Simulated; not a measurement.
# Two states of GdSi2Ag2

```xyz
5
Lattice="-0.0537 4.0442 -0.0209 4.1185 -0.0537 0.0434 1.9764 2.0222 -5.2848" Properties=species:S:1:pos:R:3 pbc="T T T"
Si    1.9716    2.0349   -1.2718
Si    4.1269    4.0004   -3.9519
Ag    1.9746    4.0311   -2.6734
Gd    4.0747    2.0289   -2.6663
Ag    1.9098    6.0269   -5.2489
```

Single point with r2SCAN. Cutoff 500 eV, PAW datasets, 5×5×4 (shifted by 0.5, 0, 0 steps) k mesh, fermi-dirac filling (width 0.1 eV).

State A: no moments (no spin polarisation). State B: Gd4 up (collinear spin).

Compare the two self-consistent states.

State B is lower by 1605.4 meV an atom at zero smearing; in free energy at this smearing B lies -1597.0 meV an atom from A.

```csv
state,free energy (meV/atom),largest moment in a small sphere (μB),net moment (μB/cell),gap on mesh (eV),pressure (GPa),largest force (eV/Å)
A,1597.0,0.00,0.00,metal,25.6,6.11
B,0.0,7.01,7.84,metal,28.2,6.45
```

Origin: a cell with a point defect, so it need not be a known compound. Caveats: the k mesh is coarse if the cell is a metal; atoms or cell far from equilibrium; f shells without a U or exact exchange are poorly placed; open f shell without moments.

Cost: of two timed runs behind this (inputs of 5 atoms), the shorter needed 2.9 min of wall time and the longer 4.3 min, on one thread (processor not recorded). The program was a development build.
